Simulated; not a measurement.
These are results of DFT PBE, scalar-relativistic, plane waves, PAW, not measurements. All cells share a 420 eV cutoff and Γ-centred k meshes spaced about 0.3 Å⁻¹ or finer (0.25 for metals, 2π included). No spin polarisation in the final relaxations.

These are static total energies at zero pressure. All come from trial cells, and lower structures may exist.

**Question.** These unrelaxed guesses for TaBi₂O₅ are each relaxed within their symmetry. Order them by the energy at which they end, lowest first.
A.

```
Ta Bi O
1.0
    -4.45000    4.45000    3.00000
     4.45000   -4.45000    3.00000
     4.45000    4.45000   -3.00000
Ta Bi O
2 4 10
Cartesian
  0.0000 0.0000 1.2900
  0.0000 0.0000 4.7100
  3.5600 1.7800 0.0000
  1.7800 5.3400 0.0000
  2.6700 -0.8900 3.0000
  0.8900 2.6700 3.0000
  0.0000 4.4500 1.5000
  -0.8900 1.7800 1.5000
  1.7800 0.8900 1.5000
  2.6700 3.5600 -1.5000
  5.3400 2.6700 -1.5000
  -0.8900 1.7800 4.5000
  1.7800 0.8900 4.5000
  2.6700 3.5600 1.5000
  5.3400 2.6700 1.5000
  4.4500 0.0000 1.5000
```

B.

```
Ta Bi O
1.0
     2.03500   -5.35000    0.00000
     2.03500    5.35000    0.00000
     0.00000    0.00000   10.90000
Ta Bi O
2 4 10
Direct
  0.19000 0.81000 0.25000
  0.81000 0.19000 0.75000
  0.86500 0.13500 0.06500
  0.86500 0.13500 0.43500
  0.13500 0.86500 0.93500
  0.13500 0.86500 0.56500
  0.04800 0.95200 0.11500
  0.04800 0.95200 0.38500
  0.31100 0.68900 0.43000
  0.31100 0.68900 0.07000
  0.95200 0.04800 0.88500
  0.95200 0.04800 0.61500
  0.68900 0.31100 0.93000
  0.68900 0.31100 0.57000
  0.23500 0.76500 0.75000
  0.76500 0.23500 0.25000
```

C.

```
Ta Bi O
1.0
    -1.92500    1.92500    8.00000
     1.92500   -1.92500    8.00000
     1.92500    1.92500   -8.00000
Ta Bi O
1 2 5
Cartesian
  0.0000 0.0000 0.2400
  0.0000 0.0000 5.2800
  0.0000 0.0000 10.7200
  0.0000 0.0000 2.0800
  1.9250 0.0000 0.0000
  0.0000 1.9250 0.0000
  1.9250 0.0000 4.0000
  0.0000 1.9250 4.0000
```

**Answer.** B (ends in Cmcm, 0 meV/atom), C (ends in I4mm, 35 meV/atom), A (ends in I4/m, 146 meV/atom).

Weakly bound directions are ill-defined at this level, which has no dispersion term (I4mm), and this can change margins and order among such cells. Spin–orbit coupling, which can matter for Bi and Ta, is left out. In I4mm an odd number of electrons in the primitive cell allows no gap without spin; a larger cell or a magnetic state could open one. A magnetic state wasn't ruled out in cells without spin, among them I4mm. Cells relaxed within their symmetry can be saddle points. Some types were kept out of the candidates beforehand, so the set may lack a known form.

Timing: 5 of the runs behind this (PBE cell relaxation; inputs of 8 to 16 atoms) needed 96 s to 17 min of wall time each (median 2.4 min), on one thread of Arm Neoverse V1. Launch command: `dft run input.yaml --threads 1 --pin off --max-ram 2560MiB --backend cpu --events-out ev --progress --plain --runs-dir out`. The hosts were shared, and the program was a development build.
